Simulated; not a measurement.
Calculation for SnS (rocksalt type): DFT, PBEsol, all-electron LAPW, scalar-relativistic. This run: volume at 0.64 of the series' base cell.

The cell comes from a relaxation on PAW files under the same functional, begun from a prototype that needn't be the stable phase.

Command: `dft run input.yaml --threads 1 --pin off --max-ram 2048MiB --backend cpu --events-out ev --progress --plain --runs-dir out` It took 15 s on 1 thread of Intel(R) Xeon(R) Platinum 8488C (Sapphire Rapids) (shared host), peak memory 0.49 GiB.

```yaml
crystal:
  lattice:
    - [0.0, 2.474452521, 2.474452521]
    - [2.474452521, 0.0, 2.474452521]
    - [2.474452521, 2.474452521, 0.0]
  atoms:
    - { symbol: Sn, position: [0.0, 0.0, 0.0] }
    - { symbol: S, position: [0.5, 0.5, 0.5] }
kpoints:
  mp_grid: { grid: [15, 15, 15] }
scf:
  occupations: { method: fermi_dirac, width: 0.08 }
hamiltonian:
  xc: pbesol
  pseudopotentials: { kind: all_electron, lapw: { basis_error: 0.001 } }
output:
  forces: true
  stress: true
  eigenvalues: true
  populations: true
```

Output:

```
Sn: projections on atomic orbitals take those of the free atom 1s2 2s2 2p6 3s2 3p6 3d10 4s2 4p6 4d10 5s2 5p2, of charge +0.00 (hamiltonian.pseudopotentials.projection_atoms)
S: projections on atomic orbitals take those of the free atom 1s2 2s2 2p6 3s2 3p4, of charge +0.00 (hamiltonian.pseudopotentials.projection_atoms)
LAPW: plane waves up to 8.220 Å⁻¹, error target 1.0e-3 eV per atom; small_component_spin mean_spin; S in spheres of 1.076 Å, 14 of its electrons in bands, Dirac shells []; Sn in spheres of 1.399 Å, 22 of its electrons in bands, Dirac shells [] (how accurate: hamiltonian.pseudopotentials.lapw.basis_error, Limitations)
Engine: dft
Pseudopotentials: kind: all_electron
Pseudopotential: Sn, LAPW, valence charge 22, lapw/all_electron/scalar/gaussian/Sn, Koelling and Harmon's equation, gaussian nucleus
Pseudopotential: S, LAPW, valence charge 14, lapw/all_electron/scalar/gaussian/S, Koelling and Harmon's equation, gaussian nucleus
Functional definition: PBEsol
  exchange = pbesol_x
  correlation = pbesol_c
Crystal: 2 atoms, lattice volume = 30.302 Å³
Basis set: ecut = 257.4126758196321 eV, 283 PW (Γ), exchange–correlation at level 2
Bands: 22, of which v1, the nominal top of the filled ones, is band 18 counted from 1 (17 counted from 0)
Symmetry: 48 space group operations
Space group: Fm-3m (ITA 225), of the structure as read, at distance tolerance 3.1e-5 Å
k-points: 120 of 3375
Non-local potential: Sn, projectors of the file, none
Non-local potential: S, projectors of the file, none
Initial density: superposition of atomic densities (chi_scale 0.1, normalization cell, long waves kept (reshape's long-wave potential 0.00 eV rms))
Initial wavefunctions: plane waves of lowest kinetic energy (no species holds an atomic orbital)
Functional: x = pbesol(κ = 0.804, μ = 0.12345679012345678), c = pbesol(β = 0.046)
iter 1 solved again at ethr=1.34e-3 eV; its pass at ethr=1.00e-1 eV (dr2=4.84e-1 eV) is discarded
SCF iter   1: F=—  HF=-178859.180665 eV  |F-HF|=—  |Δ(HF+E_count)|=         —  Δρ=3.39e-2  dr2=4.84e-1  ethr=1.34e-3  ⟨swp⟩=2.0  Hψ=18299  notcnv=0
preconditioner: auto → Kerker (q_TF=auto, 2.808 Å⁻¹)  [metal: Δε(μ)=0.042 eV  Ē_g=19.244 eV  σ=0.080 eV  W_gap=0.13  n_scr=14 (ndim 8)  ℏωp=30.2 eV  f_vac=0.000  D(μ)=0.51/eV (n_scr^D=0)]
SCF iter   2: F=—  HF=-178859.044458 eV  |F-HF|=—  |Δ(HF+E_count)|=   1.36e-1  Δρ=2.00e-2  dr2=1.63e-1  ethr=1.34e-3  ⟨swp⟩=2.0  Hψ=7687  notcnv=0
SCF iter   3: F=—  HF=-178859.006221 eV  |F-HF|=—  |Δ(HF+E_count)|=   3.82e-2  Δρ=8.60e-3  dr2=3.10e-2  ethr=4.53e-4  ⟨swp⟩=2.0  Hψ=7687  notcnv=0
iter 4 solved again at ethr=2.63e-6 eV; its pass at ethr=8.60e-5 eV (dr2=9.46e-4 eV) is discarded
SCF iter   4: F=—  HF=-178859.002663 eV  |F-HF|=—  |Δ(HF+E_count)|=         —  Δρ=1.75e-3  dr2=9.41e-4  ethr=2.63e-6  ⟨swp⟩=2.0  Hψ=13025  notcnv=0
the basis was enlarged: its passes take 64.9 KiB over the memory plan, 1 of 1 planned eigensolver slots
SCF iter   5: F=—  HF=-178859.000374 eV  |F-HF|=—  |Δ(HF+E_count)|=   2.29e-3  Δρ=6.78e-4  dr2=9.11e-5  ethr=2.61e-6  ⟨swp⟩=2.0  Hψ=7235  notcnv=0
SCF iter   6: F=—  HF=-178859.000403 eV  |F-HF|=—  |Δ(HF+E_count)|=   2.87e-5  Δρ=2.63e-4  dr2=1.90e-5  ethr=2.53e-7  ⟨swp⟩=2.2  Hψ=7265  notcnv=0
SCF iter   7: F=—  HF=-178859.000411 eV  |F-HF|=—  |Δ(HF+E_count)|=   8.16e-6  Δρ=5.91e-5  dr2=1.58e-6  ethr=5.28e-8  ⟨swp⟩=2.5  Hψ=7313  notcnv=0
SCF iter   8: F=—  HF=-178859.000411 eV  |F-HF|=—  |Δ(HF+E_count)|=   3.80e-8  Δρ=2.18e-5  dr2=2.03e-7  ethr=4.38e-9  ⟨swp⟩=2.0  Hψ=7240  notcnv=0
SCF iter   9: F=-178859.000411 eV  HF=-178859.000411 eV  |F-HF|=1.37e-9  |Δ(HF+E_count)|=   3.03e-8  Δρ=3.90e-6  dr2=2.87e-9  ethr=5.65e-10  ⟨swp⟩=2.0  Hψ=7235  notcnv=0
SCF 1 converged in 9 iterations: F = -178859.000411 eV  dr2 = 2.87e-9
SCF converged after 9 iterations
Free energy (F): -178859.000411 eV
Harris-Foulkes:  -178859.000411 eV  (|F-HF|=1.37e-9)
Internal energy: -178858.988876 eV  (E = F + TS)
E sigma→0 (E₀):  -178858.994644 eV
Entropy (-TS):   -0.011535 eV (-5.768 meV/atom)
Fermi energy:    20.580552 eV
--- Per-component energies (eV) ---
  E_band       = -1673.600487
  E_kinetic    = 187617.597702
  E_xc         = -5111.008059
  E_electrostatic = -361365.578519  (all electrons and nuclei)
  E_smearing   = -0.011535  (= −TS)
  E_closure    = 0.000000  (closes the sum)
  E_atoms      = -178851.961297  (free atoms, spherical and without spin; not in F)
  Σ components = -178859.000411   (vs F -178859.000411, Δ=0.00e0)
  Basis errors (estimates in eV, not in F): energy 3.8e-4 per atom: plane waves 3.4e-4 (1.9e-4 summed), levels above the bands 2.1e-32, relativity 1.1e-8, radial functions 3.8e-5, core shells 4.6e-8; eigenvalues (radial functions only) 1.9e-6; not estimated: angular momenta, meshes, grids; target (lapw.basis_error) 1.0e-3; muffin-tin radii S 1.076 Å, Sn 1.399 Å
--- Forces (eV/Å), atoms counted from 1 ---
  atom   1  Sn    -0.00000000     0.00000000     0.00000000
  atom   2  S      0.00000000     0.00000000    -0.00000000
  max |Σ_I F_I| component: 2.10e-30 eV/Å
--- Stress (GPa, compression-positive) ---
       66.638291      -0.000000      -0.000000
       -0.000000      66.638291       0.000000
       -0.000000       0.000000      66.638291
  P = ⅓ Tr σ = 66.6383 GPa (666.383 kbar)
--- Band table (eV; the first three rows and the last of 120) ---
  k-point 0: bands = ["-186.7018", "-131.7500", "-131.7500", "-131.7500", "-109.6252", "-65.4870", "-65.4870", "-65.4870", "-2.0390", "-2.0390", "-2.0115", "-2.0115", "-2.0115", "1.4808", "15.7638", "15.7638", "15.7638", "17.8834", "25.0043", "25.0043", "25.0043", "27.4215"]
  k-point 1: bands = ["-186.7018", "-131.7500", "-131.7500", "-131.7500", "-109.6252", "-65.4871", "-65.4870", "-65.4870", "-2.0417", "-2.0417", "-2.0115", "-2.0074", "-2.0074", "1.5506", "15.0822", "15.7778", "15.7778", "18.4733", "24.5101", "24.9926", "24.9926", "26.5347"]
  k-point 2: bands = ["-186.7018", "-131.7500", "-131.7500", "-131.7500", "-109.6252", "-65.4873", "-65.4871", "-65.4871", "-2.0513", "-2.0513", "-2.0120", "-1.9940", "-1.9940", "1.7585", "13.8416", "15.8209", "15.8209", "19.3885", "23.7726", "24.5150", "24.5150", "26.0705"]
  k-point 119: bands = ["-186.7018", "-131.7500", "-131.7500", "-131.7500", "-109.6251", "-65.4883", "-65.4883", "-65.4878", "-2.3243", "-2.0435", "-1.9866", "-1.9625", "-1.8485", "5.5533", "10.6165", "11.2523", "11.9212", "19.4562", "22.3876", "24.1533", "24.7274", "30.2047"]
--- Löwdin populations: 2 sites ---
  site symbol       q [e]
     0     Sn     49.7931
     1      S     16.0513
  spilling = 0.002357 (of n_electrons = 66.000000)
```

populations.tsv:

```
# site	symbol	l	j	q
# orbitals = lowdin
# n_electrons = 66.000000
# spilling = 0.002357
# projection_atom_Sn: 1s2 2s2 2p6 3s2 3p6 3d10 4s2 4p6 4d10 5s2 5p2
# projection_atom_S: 1s2 2s2 2p6 3s2 3p4
0	Sn	0_1S	-	1.999999
0	Sn	0_2S	-	1.999969
0	Sn	0_3S	-	1.999514
0	Sn	0_4S	-	1.993386
0	Sn	0_5S	-	1.601925
0	Sn	1_2P	-	5.999999
0	Sn	1_3P	-	5.999935
0	Sn	1_4P	-	5.993465
0	Sn	1_5P	-	2.213453
0	Sn	2_3D	-	9.999997
0	Sn	2_4D	-	9.991500
1	S	0_1S	-	1.999881
1	S	0_2S	-	1.992080
1	S	0_3S	-	1.682638
1	S	1_2P	-	5.998485
1	S	1_3P	-	4.378201
```

Next run (volume at 0.55 of the series' base cell), as changes to the input before:

```diff
   lattice:
-    - [0.0, 2.474452521, 2.474452521]
-    - [2.474452521, 0.0, 2.474452521]
-    - [2.474452521, 2.474452521, 0.0]
+    - [0.0, 2.352556326, 2.352556326]
+    - [2.352556326, 0.0, 2.352556326]
+    - [2.352556326, 2.352556326, 0.0]
   atoms:
   mp_grid: { grid: [15, 15, 15] }
+  band_path:
+    path:
+      - [0.0, 0.0, 0.0]
+      - [0.5, 0.0, 0.5]
+      - [0.625, 0.25, 0.625]
+      - [0.375, 0.375, 0.75]
+      - [0.0, 0.0, 0.0]
+      - [0.5, 0.5, 0.5]
+      - [0.5, 0.25, 0.75]
+      - [0.5, 0.0, 0.5]
+    npoints: 8
 scf:
   populations: true
+  dos: { projected: true, de: 0.2, e_range: [-14, 8] }
```

Command: `dft run input.yaml --threads 1 --pin off --max-ram 2048MiB --backend cpu --events-out ev --progress --plain --runs-dir out` It took 18 s on 1 thread of Intel(R) Xeon(R) Platinum 8488C (Sapphire Rapids), with other jobs on the host, peak memory 0.5 GiB.

Results part of the output:

```
SCF 1 converged in 9 iterations: F = -178856.585936 eV  dr2 = 2.09e-9
NSCF: frozen V_eff on 57 k-points
SCF converged after 9 iterations
Free energy (F): -178856.585936 eV
Harris-Foulkes:  -178856.585936 eV  (|F-HF|=2.07e-9)
Internal energy: -178856.570482 eV  (E = F + TS)
E sigma→0 (E₀):  -178856.578209 eV
Entropy (-TS):   -0.015453 eV (-7.727 meV/atom)
Fermi energy:    24.629284 eV
--- Per-component energies (eV) ---
  E_band       = -1549.834242
  E_kinetic    = 187635.697378
  E_xc         = -5115.248205
  E_electrostatic = -361377.019655  (all electrons and nuclei)
  E_smearing   = -0.015453  (= −TS)
  E_closure    = 0.000000  (closes the sum)
  E_atoms      = -178851.961297  (free atoms, spherical and without spin; not in F)
  Σ components = -178856.585936   (vs F -178856.585936, Δ=0.00e0)
  Basis errors (estimates in eV, not in F): energy 3.9e-4 per atom: plane waves 3.5e-4 (1.9e-4 summed), levels above the bands 8.9e-33, relativity 1.2e-8, radial functions 4.2e-5, core shells 2.2e-7; eigenvalues (radial functions only) 1.9e-6; not estimated: angular momenta, meshes, grids; target (lapw.basis_error) 1.0e-3; muffin-tin radii S 1.024 Å, Sn 1.329 Å
--- Forces (eV/Å), atoms counted from 1 ---
  atom   1  Sn    -0.00000000     0.00000000    -0.00000000
  atom   2  S      0.00000000    -0.00000000    -0.00000000
  max |Σ_I F_I| component: 7.23e-31 eV/Å
--- Stress (GPa, compression-positive) ---
      120.317538       0.000000      -0.000000
        0.000000     120.317538      -0.000000
       -0.000000      -0.000000     120.317538
  P = ⅓ Tr σ = 120.3175 GPa (1203.175 kbar)
--- Band table (eV; the first three rows and the last of 120) ---
  k-point 0: bands = ["-183.1998", "-128.2424", "-128.2424", "-128.2424", "-106.0006", "-61.8796", "-61.8796", "-61.8796", "1.4195", "1.4195", "1.4651", "1.4651", "1.4651", "3.5588", "19.1648", "19.1648", "19.1648", "23.2616", "28.6745", "28.6745", "28.6745", "31.0322"]
  k-point 1: bands = ["-183.1998", "-128.2424", "-128.2424", "-128.2424", "-106.0006", "-61.8798", "-61.8796", "-61.8796", "1.4146", "1.4146", "1.4642", "1.4718", "1.4718", "3.6408", "18.5868", "19.1869", "19.1869", "23.7234", "28.1425", "28.6909", "28.6909", "31.0477"]
  k-point 2: bands = ["-183.1998", "-128.2424", "-128.2424", "-128.2424", "-106.0006", "-61.8803", "-61.8797", "-61.8797", "1.3974", "1.3974", "1.4609", "1.4942", "1.4942", "3.8861", "17.3273", "19.2539", "19.2539", "24.4933", "27.5017", "28.4239", "28.4239", "30.1952"]
  k-point 119: bands = ["-183.1998", "-128.2424", "-128.2424", "-128.2424", "-106.0003", "-61.8828", "-61.8826", "-61.8814", "0.9006", "1.4033", "1.4964", "1.5372", "1.7367", "8.9570", "13.4907", "13.8590", "14.7610", "23.8018", "26.6138", "27.9199", "28.5009", "35.2951"]
--- Löwdin populations: 2 sites ---
  site symbol       q [e]
     0     Sn     49.7992
     1      S     15.9578
  spilling = 0.003682 (of n_electrons = 66.000000)
```

Spin–orbit coupling is left out, which matters for the heavy atoms.
